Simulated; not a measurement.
Crystal: CuO.

```
Cu O
1.0
     3.28802    0.00000    0.00000
    -1.64401    2.84751    0.00000
     0.00000    0.00000    5.38502
Cu O
2 2
Direct
  0.66667 0.33333 0.00000
  0.33333 0.66667 0.50000
  0.66667 0.33333 0.62520
  0.33333 0.66667 0.12520
```

Measurements of this composition are mostly on another form, of space group No. 15.

```yaml
Program: an electronic-structure code
Task: single point
Functional: PBE
Potentials_or_basis: built-in PAW
Cutoff: "420 eV (not typed: the program's choice for these potentials)"
k_mesh: 9 × 9 × 5
Occupations: fermi-dirac, width 0.05 eV
Spin: no spin polarisation
```

On this cell: pressure -9.1 GPa; largest force 0.074 eV/Å; band gap on the k mesh none (metal or under the smearing width).

The same run follows on a disturbed copy (atoms moved at random, drawn with an rms of 0.05 Å):

```xyz
4
Lattice="3.2880 0.0000 0.0000 -1.6440 2.8475 0.0000 0.0000 0.0000 5.3850" Properties=species:S:1:pos:R:3 pbc="T T T"
Cu    1.6715    0.9738    0.0016
Cu   -0.0310    1.8811    2.6629
O     1.5967    0.9837    3.3903
O     0.0367    1.9185    0.7107
```

What changes?

The energy (extrapolated to zero smearing) moves by +1.2 meV/atom; pressure -9.1 GPa; largest force 0.202 eV/Å; band gap on the k mesh none (metal or under the smearing width).

Forces in eV/Å, atoms in the order of the input:
```
Cu   0.003 -0.012 -0.136
Cu  -0.039  0.081  0.181
O    0.122 -0.089  0.075
O   -0.086  0.021 -0.119
```

Stress tensor (GPa, compression positive):
```
-9.68 -0.52  0.01
-0.52 -9.96 -0.12
 0.01 -0.12 -7.51
```

Caveats: the run has no spin polarisation; semilocal functionals often make such compounds metallic where correlation or magnetic order opens a gap, which also shifts bond lengths.

Run times: of two timed runs behind this (PBE single point; inputs of 4 atoms), the shorter took 2.9 s of wall time and the longer 11 s, on 2 threads of Intel Xeon Platinum 8488C (Sapphire Rapids). Launch command: `dft run input.yaml --threads 2 --pin off --max-ram 5120MiB --backend cpu --events-out ev --progress --plain --runs-dir out`. The hosts were shared with other jobs. The program was a development build.
